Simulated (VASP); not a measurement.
# A VASP study of InSb (r2SCAN + rVV10): structure first, properties next, part 3 of 4

Wanted: the relaxed cell of InSb and its properties. Left out of this account: 1 further run (core levels: core levels are not valid at this level). The start is a cell from a database of measured crystal structures.

VASP 6.6.1; r2SCAN with rVV10; plane waves and PAW (In_d, Sb).

So far, gap on the k-mesh (eV): step 2 (relaxing cell and atoms (r2SCAN + rVV10)) 0.102; step 3 (second relaxation) 0.101; step 4 (density, ELF and potential (r2SCAN + rVV10)) 0.101. The relaxed cell has a = 6.523 Å (conventional setting).

## 5. Bands along the symmetry lines (r2SCAN + rVV10)

The mesh alone shows little of the dispersion and can miss band extrema, so KPOINTS_OPT adds a path through the symmetry points after the self-consistent cycle.

File INCAR:

```
SYSTEM = InSb
PREC = Accurate
ENCUT = 400
EDIFF = 1E-06
NELM = 100
ISMEAR = 0
SIGMA = 0.05
LREAL = .FALSE.
ALGO = Normal
METAGGA = R2SCAN
LUSE_VDW = .TRUE.
IVDW_NL = 2
BPARAM = 11.95
CPARAM = 0.0093
LASPH = .TRUE.
NBANDS = 21
LORBIT = 11
LWAVE = .FALSE.
LCHARG = .FALSE.
KPAR = 2
```

File POSCAR:

```
InSb
1.0
    0.0000000000      3.2616514896      3.2616514896
    3.2616514896      0.0000000000      3.2616514896
    3.2616514896      3.2616514896      0.0000000000
In Sb
1 1
Direct
    0.0000000000      0.0000000000      0.0000000000
    0.2500000000      0.2500000000      0.2500000000
```

File KPOINTS:

```
Automatic mesh
0
Gamma
6 6 6
0 0 0
```

File KPOINTS_OPT:

```
Line mode
16
Line-mode
Reciprocal
  0.00000000   0.00000000   0.00000000 GAMMA
  0.50000000   0.00000000   0.50000000 X

  0.50000000   0.00000000   0.50000000 X
  0.50000000   0.25000000   0.75000000 W

  0.50000000   0.25000000   0.75000000 W
  0.37500000   0.37500000   0.75000000 K

  0.37500000   0.37500000   0.75000000 K
  0.00000000   0.00000000   0.00000000 GAMMA

  0.00000000   0.00000000   0.00000000 GAMMA
  0.50000000   0.50000000   0.50000000 L

  0.50000000   0.50000000   0.50000000 L
  0.62500000   0.25000000   0.62500000 U

  0.62500000   0.25000000   0.62500000 U
  0.50000000   0.25000000   0.75000000 W

  0.50000000   0.25000000   0.75000000 W
  0.50000000   0.50000000   0.50000000 L

  0.50000000   0.50000000   0.50000000 L
  0.37500000   0.37500000   0.75000000 K

  0.62500000   0.25000000   0.62500000 U
  0.50000000   0.00000000   0.50000000 X
```

PAW data sets: In_d and Sb (PBE family, release 64).

Launch:

```sh
mpirun -np 2 vasp_std
```

What it wrote:

```text
[... set-up lines as in an earlier step ...]
 entering main loop
       N       E                     dE             d eps       ncg     rms          rms(c)
Total rVV10 correction in eV:      0.5756418    23.4983124
Total rVV10 correction in eV:      0.5756418    23.4983124
DAV:   1     0.757125980392E+02    0.75713E+02   -0.64830E+03   677   0.706E+02
DAV:   2    -0.419207415885E+02   -0.11763E+03   -0.11236E+03   726   0.224E+02
DAV:   3    -0.509683052513E+02   -0.90476E+01   -0.89862E+01   837   0.654E+01
DAV:   4    -0.512384153503E+02   -0.27011E+00   -0.26998E+00   846   0.117E+01
DAV:   5    -0.512518916222E+02   -0.13476E-01   -0.13475E-01   972   0.218E+00    0.536E+00
Total rVV10 correction in eV:      0.5788529    23.4983133
Total rVV10 correction in eV:      0.5788529    23.4983133
DAV:   6    -0.481528044880E+02    0.30991E+01   -0.11836E+00   845   0.158E+01    0.277E+00
Total rVV10 correction in eV:      0.5852441    23.4983133
Total rVV10 correction in eV:      0.5852441    23.4983133
DAV:   7    -0.481433904809E+02    0.94140E-02   -0.59050E-02   762   0.186E+00    0.162E+00
Total rVV10 correction in eV:      0.5927423    23.4983133
Total rVV10 correction in eV:      0.5927423    23.4983133
DAV:   8    -0.481493563908E+02   -0.59659E-02   -0.22708E-02   770   0.932E-01    0.511E-01
Total rVV10 correction in eV:      0.5940956    23.4983133
Total rVV10 correction in eV:      0.5940956    23.4983133
DAV:   9    -0.481493106059E+02    0.45785E-04   -0.20385E-03   825   0.427E-01    0.171E-01
Total rVV10 correction in eV:      0.5939766    23.4983133
Total rVV10 correction in eV:      0.5939766    23.4983133
DAV:  10    -0.481492476012E+02    0.63005E-04   -0.48998E-04   785   0.172E-01    0.373E-02
Total rVV10 correction in eV:      0.5941086    23.4983133
Total rVV10 correction in eV:      0.5941086    23.4983133
DAV:  11    -0.481492428451E+02    0.47561E-05   -0.82790E-05   900   0.949E-02    0.613E-02
Total rVV10 correction in eV:      0.5941737    23.4983133
Total rVV10 correction in eV:      0.5941737    23.4983133
DAV:  12    -0.481492446971E+02   -0.18520E-05   -0.38795E-06   927   0.112E-02    0.500E-02
Total rVV10 correction in eV:      0.5941895    23.4983133
Total rVV10 correction in eV:      0.5941895    23.4983133
DAV:  13    -0.481492400024E+02    0.46946E-05   -0.48187E-06   896   0.304E-02    0.149E-02
Total rVV10 correction in eV:      0.5941738    23.4983133
Total rVV10 correction in eV:      0.5941738    23.4983133
DAV:  14    -0.481492401165E+02   -0.11407E-06   -0.21506E-07   436   0.499E-03
Total rVV10 correction in eV:      0.5941750    23.4983133
Total rVV10 correction in eV:      0.5941750    23.4983133
Total rVV10 correction in eV:      0.5941748    23.4983133
Total rVV10 correction in eV:      0.5941748    23.4983133
   1 F= -.48149240E+02 E0= -.48149161E+02  d E =-.157694E-03
 Start KPOINTS_OPT (optional k-point list driver)
k-point batch [1-16\160]
       N       E                     dE             ncg
DAV:   1     0.547073070443E+03   -0.35484E+04      680
DAV:   2    -0.140046828267E+04   -0.19475E+04      715
DAV:   3    -0.155986661244E+04   -0.15940E+03      784
DAV:   4    -0.156478074343E+04   -0.49141E+01      819
DAV:   5    -0.156508559013E+04   -0.30485E+00     1043
DAV:   6    -0.156508972600E+04   -0.41359E-02      855
DAV:   7    -0.156508994521E+04   -0.21922E-03     1062
DAV:   8    -0.156508994718E+04   -0.19652E-05      721
DAV:   9    -0.156508994727E+04   -0.90921E-07      559
[...]
k-point batch [145-160\160]
       N       E                     dE             ncg
DAV:   1     0.335085357427E+03   -0.75669E+04      677
DAV:   2    -0.152448655461E+04   -0.18596E+04      687
DAV:   3    -0.167669409238E+04   -0.15221E+03      872
DAV:   4    -0.168105456126E+04   -0.43605E+01      850
DAV:   5    -0.168129881402E+04   -0.24425E+00      979
DAV:   6    -0.168130414791E+04   -0.53339E-02      866
DAV:   7    -0.168130432937E+04   -0.18146E-03     1022
DAV:   8    -0.168130433117E+04   -0.18021E-05      752
DAV:   9    -0.168130433128E+04   -0.11192E-06      534
```

Elapsed: 3.1 min, on 2 MPI ranks of AMD EPYC 7R43, shared host; peak memory 0.49 GiB; 6.1 min of CPU time.

From OUTCAR (step 5):

```text
   k-points           NKPTS =     16   k-points in BZ     NKDIM =     16   number of bands    NBANDS=     21

   NELECT =      18.0000    total number of electrons

 E-fermi :   4.7603

 k-point     1 :       0.0000    0.0000    0.0000
  band No.  band energies     occupation
    ...
      5     -10.2530      2.00000
      6      -6.2956      2.00000
      7       4.6994      1.91470
      8       4.6994      1.91464
      9       4.6994      1.91464
     10       4.8004      0.25601
     11       7.8981      0.00000
     12       7.8982      0.00000
     13       7.8982      0.00000
     14      10.7447      0.00000
    ...

  Total        0.0373968      0.0373968      0.0373968      0.0000000      0.0000000     -0.0000000
  in kB        0.8633805      0.8633805      0.8633805      0.0000000      0.0000000     -0.0000000
  external PRESSURE =       0.8633805 kB  Pullay stress =       0.0000000 kB

  FREE ENERGIE OF THE ION-ELECTRON SYSTEM (eV)
  ---------------------------------------------------
  free  energy   TOTEN  =       -48.1492401165 eV

  energy  without entropy=      -48.1490824230  energy(sigma->0) =      -48.14916127

[... 9 parts as in an earlier step ...]

[... 8 further parts left out ...]
```

Spin-orbit coupling is off here; with elements this heavy it splits and shifts levels by tenths of an eV or more.

Numbers from this step:

| Property | Result |
| --- | --- |
| bands | 21 |
| pressure | 0.08634 GPa |
| least gap on mesh and path | 0.1010 eV |
| least direct gap on mesh and path | 0.1010 eV |

The electronic bands at the labelled points (eV, zero at the valence-band top; v1 is the highest filled band, c1 the lowest empty one):

| point | v4 | v3 | v2 | v1 | c1 | c2 | c3 | c4 |
| --- | --- | --- | --- | --- | --- | --- | --- | --- |
| Γ | -11.00 | 0.00 | 0.00 | 0.00 | 0.10 | 3.20 | 3.20 | 3.20 |
| 0.47 of the way | -10.34 | -3.44 | -1.34 | -1.34 | 1.82 | 2.79 | 5.39 | 5.39 |
| X | -8.96 | -5.99 | -2.30 | -2.30 | 1.51 | 1.53 | 8.60 | 8.60 |
| 0.53 of the way | -8.94 | -5.93 | -2.66 | -2.58 | 2.47 | 2.49 | 6.71 | 6.84 |
| W | -8.93 | -5.88 | -2.91 | -2.77 | 3.75 | 4.18 | 4.58 | 5.21 |
| 0.53 of the way | -8.97 | -5.86 | -3.09 | -2.29 | 2.50 | 3.98 | 5.72 | 6.02 |
| K | -9.00 | -5.85 | -3.17 | -1.95 | 1.81 | 3.94 | 6.64 | 6.79 |
| 0.47 of the way | -10.08 | -4.25 | -2.20 | -0.70 | 2.18 | 4.21 | 4.26 | 4.79 |
| Γ | -11.00 | 0.00 | 0.00 | 0.00 | 0.10 | 3.20 | 3.20 | 3.20 |
| 0.47 of the way | -10.51 | -3.40 | -0.55 | -0.55 | 1.13 | 3.90 | 3.90 | 4.80 |
| L | -9.59 | -5.70 | -1.02 | -1.02 | 0.76 | 4.06 | 4.06 | 6.36 |
| 0.47 of the way | -9.40 | -5.65 | -2.42 | -1.38 | 1.98 | 3.95 | 4.92 | 6.50 |
| U | -9.00 | -5.85 | -3.17 | -1.95 | 1.81 | 3.94 | 6.64 | 6.79 |
| 0.47 of the way | -8.97 | -5.86 | -3.09 | -2.29 | 2.50 | 3.98 | 5.72 | 6.02 |
| W | -8.93 | -5.88 | -2.91 | -2.77 | 3.75 | 4.18 | 4.58 | 5.21 |
| 0.47 of the way | -9.27 | -5.66 | -2.78 | -1.74 | 2.60 | 3.69 | 5.41 | 6.50 |
| L | -9.59 | -5.70 | -1.02 | -1.02 | 0.76 | 4.06 | 4.06 | 6.36 |
| 0.47 of the way | -9.40 | -5.65 | -2.42 | -1.38 | 1.98 | 3.95 | 4.92 | 6.50 |
| K | -9.00 | -5.85 | -3.17 | -1.95 | 1.81 | 3.94 | 6.64 | 6.79 |
| jump to U | -9.00 | -5.85 | -3.17 | -1.95 | 1.81 | 3.94 | 6.64 | 6.79 |
| 0.47 of the way | -8.96 | -5.95 | -2.72 | -2.20 | 1.61 | 2.39 | 7.63 | 7.86 |
| X | -8.96 | -5.99 | -2.30 | -2.30 | 1.51 | 1.53 | 8.60 | 8.60 |

Of the projections kept (In, Sb), the largest for each band there; the rest of the weight can lie on other orbitals:

| point | v4 | v3 | v2 | v1 | c1 | c2 | c3 | c4 |
| --- | --- | --- | --- | --- | --- | --- | --- | --- |
| Γ | Sb 0.70 | Sb 0.74 | Sb 0.74 | Sb 0.74 | In 0.56 | In 0.80 | In 0.80 | In 0.80 |
| X | Sb 0.86 | In 0.78 | Sb 0.60 | Sb 0.60 | In 0.60 | In 0.64 | In 0.55 | In 0.55 |
| W | Sb 0.86 | In 0.79 | Sb 0.61 | Sb 0.55 | Sb 0.57 | Sb 0.74 | In 0.70 | In 0.74 |
| K | Sb 0.85 | In 0.77 | Sb 0.58 | Sb 0.60 | In 0.61 | Sb 0.55 | In 0.59 | In 0.54 |
| Γ | Sb 0.70 | Sb 0.74 | Sb 0.74 | Sb 0.74 | In 0.56 | In 0.80 | In 0.80 | In 0.80 |
| L | Sb 0.77 | In 0.66 | Sb 0.64 | Sb 0.64 | In 0.61 | In 0.67 | In 0.67 | Sb 0.52 |

The electronic bands as a text plot (rows in eV, shown from -8.0 to 6.0 only):

```
    5.8 |    +      +  +  +       +          +  ++ +        +
    5.2 |   +        ++   +++         +     +    ++ ++     +
    4.6 |             +  + +++++     +     + ++   ++  ++  + +
    4.0 | ++         ++++    ++ +    ++++++++  ++++++ ++++++ +
    3.4 |+           ++        ++++++            + + +        +
    2.8 | +++++     +  +                            +
    2.2 |   +  +   +    + ++++              ++  +    +     ++  +
    1.7 | ++ ++++++      +    ++           +  ++      +   +  ++++
    1.1 |                       +  ++++++ +            + +
    0.5 |+                       +       +              +
   -0.1 |**                   ****+**
   -0.7 |* *                 *  ** * ****
   -1.3 | * **             ** **         ****         ******
   -1.9 |  *  **        ***     *   *      * ***    ***   * ***
   -2.4 |       ***** **     *              *   ** * *     *   **
   -3.0 |   *       *********  *     *       ********       ***
   -3.6 |    *                *       *
   -4.2 |     *              *
   -4.8 |                   *          *
   -5.4 |      *          **            **  *        **    *
   -6.0 |       **********                ** ********  **** *****
   -6.5 |
   -7.1 |
   -7.7 |
         Γ       X    W  K        Γ      L     U  W     L   K|U X
```

The path finds the gap of the mesh within 0.02 eV, so the mesh comes close to both band edges.

## 6. Density of states (r2SCAN + rVV10)

Here the states are counted by energy and projected on the atoms. The mesh is finer than in the run before.

INCAR, as its differences from that of step 5:

```diff
@@ -5,3 +5,3 @@
 NELM = 100
-ISMEAR = 0
+ISMEAR = -5
 SIGMA = 0.05
@@ -20 +20,2 @@
 KPAR = 2
+NEDOS = 2001
```

POSCAR is that of step 5.

File KPOINTS:

```
Automatic mesh
0
Gamma
9 9 9
0 0 0
```

Launch:

```sh
mpirun -np 2 vasp_std
```

What it wrote:

```text
[... set-up lines as in an earlier step ...]
 entering main loop
       N       E                     dE             d eps       ncg     rms          rms(c)
Total rVV10 correction in eV:      0.5756418    23.4983124
Total rVV10 correction in eV:      0.5756418    23.4983124
DAV:   1     0.777380677192E+02    0.77738E+02   -0.65801E+03  1485   0.713E+02
DAV:   2    -0.408855955643E+02   -0.11862E+03   -0.11248E+03  1573   0.231E+02
DAV:   3    -0.509314932497E+02   -0.10046E+02   -0.99717E+01  1809   0.676E+01
DAV:   4    -0.512509543333E+02   -0.31946E+00   -0.31927E+00  1805   0.127E+01
DAV:   5    -0.512707527388E+02   -0.19798E-01   -0.19797E-01  2228   0.274E+00    0.535E+00
Total rVV10 correction in eV:      0.5787071    23.4983133
Total rVV10 correction in eV:      0.5787071    23.4983133
DAV:   6    -0.481715754164E+02    0.30992E+01   -0.11765E+00  1927   0.157E+01    0.277E+00
Total rVV10 correction in eV:      0.5849547    23.4983133
Total rVV10 correction in eV:      0.5849547    23.4983133
DAV:   7    -0.481625037494E+02    0.90717E-02   -0.57237E-02  1663   0.185E+00    0.162E+00
Total rVV10 correction in eV:      0.5923091    23.4983133
Total rVV10 correction in eV:      0.5923091    23.4983133
DAV:   8    -0.481684159447E+02   -0.59122E-02   -0.22459E-02  1700   0.931E-01    0.503E-01
Total rVV10 correction in eV:      0.5935519    23.4983133
Total rVV10 correction in eV:      0.5935519    23.4983133
DAV:   9    -0.481683203266E+02    0.95618E-04   -0.20422E-03  1829   0.428E-01    0.169E-01
Total rVV10 correction in eV:      0.5934346    23.4983133
Total rVV10 correction in eV:      0.5934346    23.4983133
DAV:  10    -0.481682645815E+02    0.55745E-04   -0.47345E-04  1695   0.167E-01    0.375E-02
Total rVV10 correction in eV:      0.5935658    23.4983133
Total rVV10 correction in eV:      0.5935658    23.4983133
DAV:  11    -0.481682600178E+02    0.45637E-05   -0.84555E-05  2018   0.958E-02    0.619E-02
Total rVV10 correction in eV:      0.5936311    23.4983133
Total rVV10 correction in eV:      0.5936311    23.4983133
DAV:  12    -0.481682617594E+02   -0.17416E-05   -0.40097E-06  1993   0.109E-02    0.498E-02
Total rVV10 correction in eV:      0.5936420    23.4983133
Total rVV10 correction in eV:      0.5936420    23.4983133
DAV:  13    -0.481682566717E+02    0.50877E-05   -0.53518E-06  1982   0.312E-02    0.143E-02
Total rVV10 correction in eV:      0.5936280    23.4983133
Total rVV10 correction in eV:      0.5936280    23.4983133
DAV:  14    -0.481682567743E+02   -0.10254E-06   -0.20528E-07  1010   0.467E-03
Total rVV10 correction in eV:      0.5936283    23.4983133
Total rVV10 correction in eV:      0.5936283    23.4983133
Total rVV10 correction in eV:      0.5936276    23.4983133
Total rVV10 correction in eV:      0.5936276    23.4983133
   1 F= -.48168257E+02 E0= -.48168257E+02  d E =0.000000E+00
```

Wall time 84 s (2 MPI ranks); peak memory 0.49 GiB.

Parts of OUTCAR (step 6):

```text
   k-points           NKPTS =     35   k-points in BZ     NKDIM =     35   number of bands    NBANDS=     21

   NELECT =      18.0000    total number of electrons

 E-fermi :   4.6966

 k-point     1 :       0.0000    0.0000    0.0000
  band No.  band energies     occupation
    ...
      5     -10.2496      2.00000
      6      -6.3024      2.00000
      7       4.6934      2.00000
      8       4.6935      2.00000
      9       4.6935      2.00000
     10       4.7956      0.00000
     11       7.8956      0.00000
     12       7.8956      0.00000
     13       7.8956      0.00000
     14      10.7456      0.00000
    ...

  Total        0.0353316      0.0353316      0.0353316      0.0000000      0.0000000      0.0000000
  in kB        0.8157008      0.8157008      0.8157008      0.0000000      0.0000000      0.0000000
  external PRESSURE =       0.8157008 kB  Pullay stress =       0.0000000 kB

  FREE ENERGIE OF THE ION-ELECTRON SYSTEM (eV)
  ---------------------------------------------------
  free  energy   TOTEN  =       -48.1682567743 eV

  energy  without entropy=      -48.1682567743  energy(sigma->0) =      -48.16825677

[... 7 parts as in an earlier step ...]

[... 10 further parts left out ...]
```

Numbers from this step:

| Quantity | Value |
| --- | --- |
| irreducible k-points | 35 |
| free energy (TOTEN) | -48.17 eV |
| Fermi energy | 4.697 eV |
| pressure | 0.08157 GPa |
| gap on the k-mesh | 0.1021 eV |
| least direct gap on the k-mesh | 0.1021 eV |

The density of states has structure finer than the step of the table below, so its rows give means over 1 eV, whole bins alone (the curve runs from -12.0 to 8.04 eV). Peaks (eV: height): total -5.6: 2.95, -3.0: 2.28, 3.9: 2.55, 7.7: 2.47; Sb p -5.6: 0.365, -3.0: 0.500, -2.0: 0.502, 2.0: 0.279; In p -3.0: 0.33, -2.3: 0.313, 3.9: 0.420, 6.3: 0.405; In s -9.6: 0.136, -5.6: 1.04, 2.0: 0.330; Sb s -9.0: 1.14.

States under -12.0 eV and over 8.0 eV are left out. The density of states by energy, zero at the valence-band top; means over each step; values in states/eV/cell:

| energy (eV) | total | Sb p | In p | In s | Sb s | In d | Sb d |
| --- | --- | --- | --- | --- | --- | --- | --- |
| -11 | 0.126 | 3.2e-4 | 8.0e-4 | 0.0192 | 0.0501 | 8.9e-4 | 0 |
| -10 | 0.898 | 0.00387 | 0.0196 | 0.0946 | 0.397 | 0.0190 | 2.1e-4 |
| -9 | 0.971 | 0.00236 | 0.0368 | 0.0416 | 0.485 | 0.0308 | 1.9e-4 |
| -8 | 0 | 0 | 0 | 0 | 0 | 0 | 0 |
| -7 | 0 | 0 | 0 | 0 | 0 | 0 | 0 |
| -6 | 0.799 | 0.0968 | 0.0154 | 0.307 | 0.0253 | 0.00288 | 0.00275 |
| -5 | 0.751 | 0.0950 | 0.0274 | 0.238 | 0.0537 | 0.00619 | 0.00226 |
| -4 | 0.265 | 0.0363 | 0.0130 | 0.0695 | 0.0299 | 0.00405 | 8.2e-4 |
| -3 | 1.01 | 0.220 | 0.140 | 0.0397 | 0.0200 | 0.0106 | 0.00208 |
| -2 | 1.85 | 0.477 | 0.287 | 0.0302 | 0.0148 | 0.0244 | 0.00509 |
| -1 | 1.20 | 0.365 | 0.178 | 0.00785 | 0.00389 | 0.0273 | 0.00432 |
| 0 | 0.106 | 0.0367 | 0.0124 | 5.1e-4 | 2.8e-4 | 0.00383 | 4.3e-4 |
| 1 | 0.150 | 0.0173 | 0.00991 | 0.0319 | 0.0174 | 0.00208 | 0.00204 |
| 2 | 1.66 | 0.206 | 0.121 | 0.243 | 0.0916 | 0.0385 | 0.0379 |
| 3 | 0.922 | 0.0934 | 0.130 | 0.0672 | 0.0397 | 0.0200 | 0.0290 |
| 4 | 1.72 | 0.164 | 0.297 | 0.0433 | 0.0320 | 0.0471 | 0.0769 |
| 5 | 1.54 | 0.169 | 0.258 | 0.0215 | 0.0205 | 0.0495 | 0.0793 |
| 6 | 1.39 | 0.153 | 0.252 | 0.0162 | 0.0295 | 0.0463 | 0.0663 |
| 7 | 1.10 | 0.102 | 0.129 | 0.0189 | 0.0145 | 0.0499 | 0.0721 |

The gap on this mesh is 0.10 eV. In the top eV of the valence band the largest shares in the PAW spheres are Sb p 33 % and In p 14 %; in the lowest eV of the conduction band, In s 24 %, Sb s 14 % and Sb p 11 %. The rest lies in smaller channels or between the spheres.

(Continued in part 4 of 4.)

[Lines on the potential files, build, host, timing and source positions are cut from VASP's logs without a mark.]

[Logs are printed without paths, hosts, clocks, repeated set-up lines and the standing remarks that a program may print on its own settings, such as how far it seeks lower states.]

[Hosts, paths, dates, database ids (printed as entryN), source tags and the programs' standing remarks are cut or masked in the printed files.]

[A measured line is paired with the nearest computed mode of its activity, which favours agreement.]

[In band tables of VASP the shares of atoms and orbitals are scaled to a sum of 1 inside the atoms' spheres.]
